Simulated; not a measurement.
## MgSe from its elements: all-electron against pseudopotential results

```xyz
2
Lattice="0.0000 2.9689 2.9689 2.9689 0.0000 2.9689 2.9689 2.9689 0.0000" Properties=species:S:1:pos:R:3 pbc="T T T"
Mg    0.0000    0.0000    0.0000
Se    4.4534    4.4534    4.4534
```

The cell comes from a relaxation on PAW files under the same functional, begun from a database entry that needn't be the ground state.

Level of theory: DFT with PBEsol, scalar-relativistic, in the program; a Γ-centred 9×9×9 k mesh, Fermi–Dirac smearing of 0.02 eV, no spin polarisation. LAPW: all electrons, basis error target 0.5 meV/atom; PAW: frozen-core files, cutoff 420 eV; crystal datasets: all electrons, by PAW datasets that the program makes for each cell.

The elements are taken as Mg hcp, Se trigonal Se, each relaxed on PAW files under the same functional and computed by the same method as the compound; zero-point and thermal terms are left out. The functional lacks long-range dispersion, which matters for the layered or molecular reference states.

The PAW files were made under PBE.

(1) What is the formation energy by LAPW, and how far do the other methods lie from it?

(2) Give the LAPW value for one formula unit in kJ/mol.

Answers

(1) -1.211 eV/atom; PAW -1.4 meV/atom; crystal datasets 0.0 meV/atom. The compound is bound against these elements; other compounds of the system weren't compared.

(2) -1.211 eV/atom × 2 atoms × 96.485 kJ/(mol·eV) = -233.7 kJ/mol, at zero temperature and without zero-point motion.

Cost: 3 timed runs behind this (inputs of 2 atoms) took 5.9 to 25 s of wall time each, on one thread of Arm Neoverse V1. Launch command: `dft run input.yaml --threads 1 --pin off --max-ram 2048MiB --backend cpu --events-out ev --progress --plain --runs-dir out`. The hosts were shared, and the program was a development build.
